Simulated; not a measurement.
Computed with DFT PBE, scalar-relativistic, plane waves, PAW. Cutoff 420 eV, Γ-centred meshes of about 0.25 Å⁻¹ or finer for metals and 0.3 Å⁻¹ for insulators (2π included), Gaussian smearing. These runs have no spin polarisation.

These are static total energies at zero pressure.

Compare these two cells of NbSnSe4, each relaxed at this level.

A.

```yaml
crystal:
  lattice:
    - [3.69502, 0.00000, 0.00000]
    - [-1.84751, 3.19998, 0.00000]
    - [0.00000, 0.00000, 13.64062]
  atoms:
    - { symbol: Nb, position: [0.00000, 0.00000, 0.00000] }
    - { symbol: Sn, position: [0.00000, 0.00000, 0.50000] }
    - { symbol: Se, position: [0.66667, 0.33333, 0.37890] }
    - { symbol: Se, position: [0.33333, 0.66667, 0.62110] }
    - { symbol: Se, position: [0.66667, 0.33333, 0.88426] }
    - { symbol: Se, position: [0.33333, 0.66667, 0.11574] }
```

B.

```yaml
crystal:
  lattice:
    - [6.66699, 0.00000, 0.00000]
    - [0.00000, 3.69375, 0.00000]
    - [-0.00007, 0.00000, 6.79691]
  atoms:
    - { symbol: Nb, position: [0.00000, 0.00000, 0.00000] }
    - { symbol: Sn, position: [0.00000, 0.50000, 0.50000] }
    - { symbol: Se, position: [0.23513, 0.00000, 0.69369] }
    - { symbol: Se, position: [0.76487, 0.00000, 0.30631] }
    - { symbol: Se, position: [0.23282, 0.50000, 0.15531] }
    - { symbol: Se, position: [0.76718, 0.50000, 0.84469] }
```

Question: Which arrangement of the elements on these sites is preferred, and by what margin?

Answer: They are level within the accuracy (1 meV/atom apart, with B the lower in these runs). The two share one framework of sites and differ in which element sits where. A has Nb and Sn ordered on cadmium iodide sites, space group P-3m1 (No. 164), 26.9 Å³/atom and no gap on its mesh; B has Nb and Sn ordered on cadmium iodide sites, space group P2/m (No. 10), 27.9 Å³/atom and no gap. Counting Se atoms around Nb and Sn (those within 1.25 times the shortest such distance or 1.15 times the sum of covalent radii, 1.27 where that leaves under three), A and B both have Nb 6, Sn 6. In A, Nb is surrounded by 6 Se at 2.65 Å; Sn is surrounded by 6 Se at 2.70 Å; Se on its first site has 3 Sn at 2.70 Å; 1 more site not described. In B, Nb has 6 Se at 2.61–2.63 Å; around Sn lie 6 Se at 2.76–2.81 Å; around Se on its first site lie 1 Nb at 2.61 Å and 2 Sn at 2.76 Å; 1 more site not described. Both come from trial cells of a structure search.

The k mesh leaves some 4 meV/atom of noise in the energy of each metallic cell. No dispersion correction is applied, so the spacing and binding between layers, chains or molecules are poorly described (P-3m1, P2/m), and this can change margins and order among such cells. In P-3m1, P2/m an odd number of electrons in the primitive cell allows no gap without spin; a larger cell or a magnetic state could open one. A magnetic state wasn't ruled out in cells without spin, among them P2/m. Cells relaxed within their symmetry can be saddle points.

Of two of the runs behind this (PBE cell relaxation; inputs of 6 atoms), the shorter took 5.4 min of wall time and the longer 10 min, on one thread of Arm Neoverse V1. Launch command: `dft run input.yaml --threads 1 --pin off --max-ram 2560MiB --backend cpu --events-out ev --progress --plain --runs-dir out`. The hosts were shared, so the times are rough. The program was a development build.
